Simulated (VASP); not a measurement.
# ZnH₂: screened Coulomb integrals of an active space by constrained RPA

ZnH₂, molecule in box, 3 atoms in the cell. PBE, constrained RPA for the effective Coulomb interaction; PAW potentials Zn_GW, H_GW (PBE set).

Room added around the molecule (Å): 8; Target states: HOMO-1 to LUMO+1; Empty bands asked for: 264; Cutoff of the response function (eV): 80.

## Input

INCAR.step1:
```
SYSTEM = ZnH2
ENCUT    = 420            ! plane-wave cutoff, eV
PREC     = Accurate       ! precision mode
ISMEAR   = -1             ! smearing method
SIGMA    = 0.02           ! smearing width, eV
LASPH    = .True.         ! aspherical terms in the spheres
EDIFF    = 1E-7           ! SCF threshold, eV
GGA      = PE             ! functional
ALGO     = Normal         ! electronic algorithm
NELM     = 150            ! most SCF steps
LWAVE    = .True.         ! write WAVECAR
LCHARG   = .False.        ! write CHGCAR
```

INCAR.step2, as INCAR.step1 but for:
```
- NELM = 150
+ NELM = 40
+ NELMIN = 12
+ NBANDS = 271
+ LOPTICS = .True.
```

INCAR.step3:
```
ENCUT = 420
PREC = Accurate
ISMEAR = -1
SIGMA = 0.02
LASPH = T
GGA = PE
ALGO = CRPA
NBANDS = 272
ENCUTGW = 80
PRECFOCK = Fast
LOCALIZED_BASIS = BLOCH
LWAVE = F
LCHARG = F
NCRPA_BANDS = 6 7 8 9
NTARGET_STATES = 6 7 8 9
```

KPOINTS:
```
k-points
0
Gamma
  1 1 1
```

POSCAR:
```
ZnH2
1.0
    9.1900000000      0.0000000000      0.0000000000
    0.0000000000     10.6900000000      0.0000000000
    0.0000000000      0.0000000000      8.9400000000
Zn H
1 2
Direct
    0.4999945500      0.5000000000      0.5000055900
    0.5646626800      0.6258933600      0.5525671100
    0.4353373200      0.3741066400      0.4474328900
```

Commands (each step's output is kept before the next begins):
```
cat potpaw_PBE.64/Zn_GW/POTCAR potpaw_PBE.64/H_GW/POTCAR > POTCAR
cp INCAR.step1 INCAR
mpirun -np 4 vasp_std > vasp.out
cp INCAR.step2 INCAR
mpirun -np 4 vasp_std > vasp.out
cp INCAR.step3 INCAR
mpirun -np 4 vasp_std > vasp.out
```

## Result

- Screened Coulomb integral, mean over all pairs of target states (eV): 7.04
- Bare Coulomb integral, mean over all pairs (eV): 7.88
- Screened exchange between different states, mean (eV): 0.56
- Bare exchange between different states, mean (eV): 0.90

Target levels:

| Band | Energy (eV) | Occupation |
|---|---|---|
| 6 | -8.29 | 1.00 |
| 7 | -6.66 | 1.00 |
| 8 | -1.17 | 0.00 |
| 9 | -1.16 | 0.00 |

Screened density-density integrals (eV):

| Band | 6 | 7 | 8 | 9 |
|---|---|---|---|---|
| 6 | 8.69 | 8.07 | 6.92 | 6.96 |
| 7 | 8.07 | 8.78 | 6.44 | 6.48 |
| 8 | 6.92 | 6.44 | 6.63 | 6.03 |
| 9 | 6.96 | 6.48 | 6.03 | 6.71 |

Screened exchange integrals (eV):

| Band | 6 | 7 | 8 | 9 |
|---|---|---|---|---|
| 6 | 8.69 | 1.25 | 0.68 | 0.69 |
| 7 | 1.25 | 8.78 | 0.20 | 0.20 |
| 8 | 0.68 | 0.20 | 6.63 | 0.32 |
| 9 | 0.69 | 0.20 | 0.32 | 6.71 |

Bare density-density integrals (eV):

| Band | 6 | 7 | 8 | 9 |
|---|---|---|---|---|
| 6 | 10.56 | 9.31 | 7.74 | 7.80 |
| 7 | 9.31 | 10.56 | 6.88 | 6.93 |
| 8 | 7.74 | 6.88 | 7.21 | 6.53 |
| 9 | 7.80 | 6.93 | 6.53 | 7.30 |

VASP 6.6.1 took 39 s on 4 cores (Intel Xeon 6975P-C (Granite Rapids)), a shared host.
